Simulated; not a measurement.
Zr₂SnSb₃, single run

input.yaml:

```yaml
crystal:
  lattice:
    - [4.18166976, -0.05269226, 0.13683024]
    - [-0.05269226, 4.13894917, -0.15554925]
    - [0.3020064, -0.34332269, 8.84559133]
  atoms:
    - { symbol: Sn, position: [0.005912, 0.020285, 0.006363] }
    - { symbol: Zr, position: [0.009716, 0.498298, 0.726839] }
    - { symbol: Zr, position: [0.51728, 0.018025, 0.263606] }
    - { symbol: Sb, position: [0.487782, 0.500306, 0.992712] }
    - { symbol: Sb, position: [0.957801, 0.521052, 0.394242] }
    - { symbol: Sb, position: [0.484475, 0.997652, 0.613996] }
kpoints:
  mp_grid: { grid: [4, 4, 2], shift: [0.5, 0.0, 0.0] }
magnetization:
  spin_polarized: false
scf:
  occupations: { method: fermi_dirac, width: 0.0561 }
  lower_state_search: light
hamiltonian:
  pseudopotentials: { kind: paw }
  xc: pbesol
basis:
  ecutwfc: 420
output:
  forces: true
  stress: true
  eigenvalues: true
```

Run with:

```bash
dft run input.yaml --threads 1 --pin off --max-ram 2560MiB --backend cpu --events-out ev --progress --plain --runs-dir out
```

Origin of the cell: a known structure type with other elements, at an estimated volume, so it need not be a known compound.

Output (shortened):

```
Pseudopotentials: kind: paw
Pseudopotential: Sn, paw, valence charge 14, recommended cutoff 420 eV (normal), Sn.paw
Pseudopotential: Zr, paw, valence charge 12, recommended cutoff 420 eV (normal), Zr.paw
Pseudopotential: Sb, paw, valence charge 15, recommended cutoff 420 eV (normal), Sb.paw
Functional definition: PBEsol
  exchange = pbesol_x
  correlation = pbesol_c
Crystal: 6 atoms, lattice volume = 152.683 Å³
Basis set: ecut = 420 eV, 2955 PW (Γ), exchange–correlation on 60×60×120 points (8 copies of the dense FFT grid, shifted against one another)
Bands: 50, of which v1, the nominal top of the filled ones, is band 42 counted from 1 (41 counted from 0)
Symmetry: 1 space group operations
Space group: P1 (ITA 1), of the structure as read, at distance tolerance 5.3e-5 Å
k-points: 16 of 32 (time reversal used)
[… 8 lines left out …]
Initial density: superposition of atomic densities (neutral atoms: chi_scale 0, normalization atom), corrected by the library's trained network
Functional: x = pbesol(κ = 0.804, μ = 0.123457), c = pbesol(β = 0.046)
SCF iter   1: F=—  HF=-33434.107747 eV  Δρ=4.41e-3  dr2=6.46e-2
SCF iter   2: F=—  HF=-33434.099511 eV  Δρ=2.35e-3  dr2=2.01e-2
SCF iter   3: F=—  HF=-33434.097030 eV  Δρ=5.70e-4  dr2=2.72e-3
SCF iter   4: F=—  HF=-33434.096692 eV  Δρ=1.89e-4  dr2=2.00e-4
SCF iter   5: F=—  HF=-33434.096660 eV  Δρ=8.81e-5  dr2=2.62e-5
SCF iter   6: F=—  HF=-33434.096657 eV  Δρ=2.33e-5  dr2=2.41e-6
SCF iter   7: F=—  HF=-33434.096657 eV  Δρ=8.67e-6  dr2=2.08e-7  defer=1
SCF iter   8: F=-33434.096657 eV  HF=-33434.096657 eV  Δρ=3.08e-6  dr2=2.45e-8
SCF 1 converged in 8 iterations: F = -33434.096657 eV  dr2 = 2.45e-8
SCF converged after 8 iterations
Free energy (F): -33434.096657 eV
Harris-Foulkes:  -33434.096657 eV  (|F-HF|=9.25e-9)
Internal energy: -33434.069398 eV  (E = F + TS)
E sigma→0 (E₀):  -33434.083027 eV
Entropy (-TS):   -0.027259 eV (-4.543 meV/atom)
Fermi energy:    12.070440 eV
--- Per-component energies (eV) ---
  E_band       = -707.014185
  E_kinetic    = 1473.864653
  E_local      = -6572.528506  (includes V_loc(G=0)·N_el)
  E_nonlocal   = 1228.603806
  E_hartree    = 2970.054867
  E_xc         = -1112.451484
  E_vxc        = -767.642371  (∫ρ·V_xc dr)
  E_paw        = -23369.593272  (= ΣΔE_a)
  E_vpaw       = -2009.422737  (= ΣTr[D̂ρ^β])
  E_aug_tail   = 0.000041  (compensation charges beyond the density's cutoff)
  E_ewald      = -8053.631355
  E_core_change = 1.611852  (= ΣΔE_core)
  E_smearing   = -0.027259  (= −TS)
  Σ components = -33434.096657   (vs F -33434.096657, Δ=0.00e0)
--- Forces (eV/Å), atoms counted from 1 ---
  atom   1  Sn    -0.194448    -0.468527    -0.283509
  atom   2  Zr    -0.668812     0.181582     0.778487
  atom   3  Zr    -0.786655    -0.343157     0.153387
  atom   4  Sb     0.543774     0.496684     0.073378
  atom   5  Sb     0.579196     0.287019    -0.580429
  atom   6  Sb     0.526977    -0.153605    -0.141308
  max |Σ_I F_I| component: 3.21e-5 eV/Å
--- Stress (GPa, compression-positive) ---
       -5.919010       1.984412      -2.171984
        1.984412      -5.547422       2.355156
       -2.171984       2.355156      -4.204193
  P = ⅓ Tr σ = -5.2235 GPa (-52.235 kbar)
```

Caveats: no moments, though an odd count or open d shells may carry them; no spin-orbit coupling, though heavy elements are present; the k mesh is coarse if the cell is a metal.

The run took 13 s of wall time on 1 CPU thread(s) of a shared host, from the program's own first density.
